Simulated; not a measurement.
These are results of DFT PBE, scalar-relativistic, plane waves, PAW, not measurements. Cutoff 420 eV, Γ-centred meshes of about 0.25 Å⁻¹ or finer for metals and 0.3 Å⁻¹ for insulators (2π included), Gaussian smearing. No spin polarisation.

Temperature and zero-point effects are left out.

Compare these two cells of Ti4RuC, each relaxed at this level.

1.

```
Ti Ru C
1.0
    -1.53984    1.53984    9.01598
     1.53984   -1.53984    9.01598
     1.53984    1.53984   -9.01598
Ti Ru C
4 1 1
Direct
  0.38493 0.38493 0.00000
  0.61813 0.61813 0.00000
  0.00242 0.00242 0.00000
  0.78624 0.78624 0.00000
  0.19787 0.19787 0.00000
  0.50141 0.50141 0.00000
```

2.

```
Ti Ru C
1.0
     3.02104    0.00000    0.00000
    -1.51052    2.61630    0.00000
     0.00000    0.00000   11.10484
Ti Ru C
4 1 1
Direct
  0.33333 0.66667 0.60807
  0.66667 0.33333 0.39193
  0.33333 0.66667 0.17262
  0.66667 0.33333 0.82738
  0.00000 0.00000 0.00000
  0.00000 0.00000 0.50000
```

Question: Which would you expect to be lower, and how large is the difference?

Answer: Cell 1 is lower, by 148 meV/atom. Cell 1 has space group I4mm (No. 107), 14.3 Å³/atom and no gap on its mesh; cell 2 has space group P-3m1 (No. 164), 14.6 Å³/atom and no gap. Counting Ru or Ti atoms around C (for each partner element, those within 1.25 times its shortest distance or 1.15 times the sum of covalent radii, where it is the nearest in units of that sum or under 1.3), cell 1 and cell 2 both have C 6. Both come from trial cells of a structure search, whose lowest cell (P4/nmm, 14.2 Å³/atom) lies 10 meV/atom below the lower of the two.

Trial moments fell under 0.15 μB along the way in I4mm and P-3m1; another start might hold them. Cells relaxed within their symmetry can be saddle points. Some structure types and database cells were kept out of the candidates from the start, so a known form may be missing.

Wall times, where recorded: PBE single point (2 runs, 6 atoms), 17 s to 2.1 min each; PBE cell relaxation (3 runs, 6 to 12 atoms), 2.3 to 10 min each. They ran on one thread of AMD EPYC (Zen 3). Launch command: `dft run input.yaml --threads 1 --pin off --max-ram 2560MiB --backend cpu --events-out ev --progress --plain --runs-dir out`. This isn't a like-for-like benchmark. The hosts were shared, and the program was a development build.
